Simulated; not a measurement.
Is this Fe₃Co structure stable?

It was reached by relaxing an invented guess, and it needn't be the stable form of this composition.

Computed with an electronic-structure code, DFT PBE, scalar-relativistic, plane waves, PAW. Plane waves to 420 eV, a 20×20×6 mesh through Γ for the 4-atom cell and 0.10 eV Gaussian smearing; collinear spin.

Space group Cmmm (No. 65). a = 2.839 Å, b = 4.032 Å, c = 8.058 Å, α = 90.00°, β = 90.00°, γ = 90.00°
| atom | site | symmetry | x | y | z |
| --- | --- | --- | --- | --- | --- |
| Fe | 4l | mm2 | 0.5000 | 0.0000 | 0.7519 |
| Fe | 2d | mmm | 0.0000 | 0.0000 | 0.5000 |
| Co | 2a | mmm | 0.0000 | 0.0000 | 0.0000 |

Formation energies are uncorrected and refer to the elements' standard structures at the same level.

Question: These tests were run: energy against the elements; random kick, then relaxation without symmetry; phonons at Γ; elastic tensor. What do they show?

Answer:

| test | result |
| --- | --- |
| energy against the elements | −0.01 eV/atom |
| random kick, then relaxation without symmetry | returns |
| phonons at Γ | lowest optical mode 109 cm⁻¹ |
| elastic tensor | least eigenvalue 56 GPa |

It fails none of these tests outright. Other phases of the system weren't compared here, so this isn't yet thermodynamic stability. Phonons away from Γ weren't computed. Undecided within the accuracy: energy against the elements.

The k mesh leaves some 4 meV/atom of noise in the energy of each metallic cell. The magnetic state reached may not be the lowest. The kick test ran on a coarse mesh. The run for the phonons used a 20×20×6 k mesh and Gaussian smearing of 0.20 eV. The run for the elastic tensor used a 20×20×6 k mesh and Gaussian smearing of 0.20 eV. The cell carries site moments Fe 2.5 (×2), 2.4; Co 1.9 μB.

Wall time of the runs, where recorded: PBE single point (4 atoms), 2.2 s; PBE cell relaxation (2 runs, 4 atoms), 8.9 to 77 s each; PBE phonon run, 4.5 min; PBE elastic-constant run (4 atoms), 12 min. They ran on 4 threads of Intel Xeon 6975P-C (Granite Rapids). Launch command: `dft run input.yaml --threads 4 --pin off --max-ram 8192MiB --backend cpu --events-out ev --progress --plain --runs-dir out`. This isn't a like-for-like benchmark. The hosts were shared, and the program was a development build.
